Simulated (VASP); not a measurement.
# BeSe: single point with r2SCAN

BeSe:

```
CELL_PARAMETERS angstrom
0.00000 2.64040 2.53354
2.64040 0.00000 2.53354
2.64040 2.64040 0.00000
ATOMIC_POSITIONS crystal
Be 0.00000 0.00000 0.00000
Se 0.25000 0.25000 0.25000
```

The cell was built by a generator and needn't be a form met in nature.

The cell isn't the ideal one: epitaxial_xy strain +2.3%.

| Item | Value |
| --- | --- |
| Program | VASP 6.6.1 |
| Task | single point |
| Functional | r2SCAN |
| Potentials or basis | VASP PAW PBE potentials, release 64 (Be, Se) |
| Cutoff | 520 eV |
| k mesh | 8 × 8 × 8 |
| Occupations | gaussian, width 0.01 eV |
| Spin | no spin polarisation |

- Pressure: -1.8 GPa
- Band gap on the k mesh: 2.86 eV, indirect (least direct gap 4.68 eV)

Stress tensor (GPa, compression positive):
```
-2.85  0.00  0.00
 0.00 -2.85  0.00
 0.00  0.00  0.22
```

Levels at points of the mesh, in eV from the valence-band top:
| k point | band 1 | band 2 | band 3 | band 4 | band 5 | band 6 | band 7 | band 8 | band 9 |
| --- | --- | --- | --- | --- | --- | --- | --- | --- | --- |
| (0.00, 0.00, 0.00) | -14.22 | -0.21 | -0.21 | 0.00 | 4.68 | 5.43 | 5.49 | 5.49 | 12.44 |
| (0.50, 0.00, 0.00) | -12.90 | -5.76 | -1.36 | -1.00 | 4.61 | 6.25 | 6.64 | 10.57 | 13.94 |
| (0.50, 0.50, 0.00) | -12.34 | -5.00 | -2.93 | -2.93 | 2.86 | 4.28 | 12.33 | 12.33 | 15.38 |
| (0.50, 0.00, 0.50) | -12.50 | -5.26 | -2.65 | -2.58 | 3.14 | 4.69 | 12.17 | 12.25 | 14.92 |

Run time: 78 s on 1 thread of AMD EPYC 7R43 64-Core Processor (Zen 3) (shared host), peak memory 0.14 GiB.

Caveat: the PAW data sets were made with another functional, which shifts forces and pressure a little. A k mesh can miss the band edges.
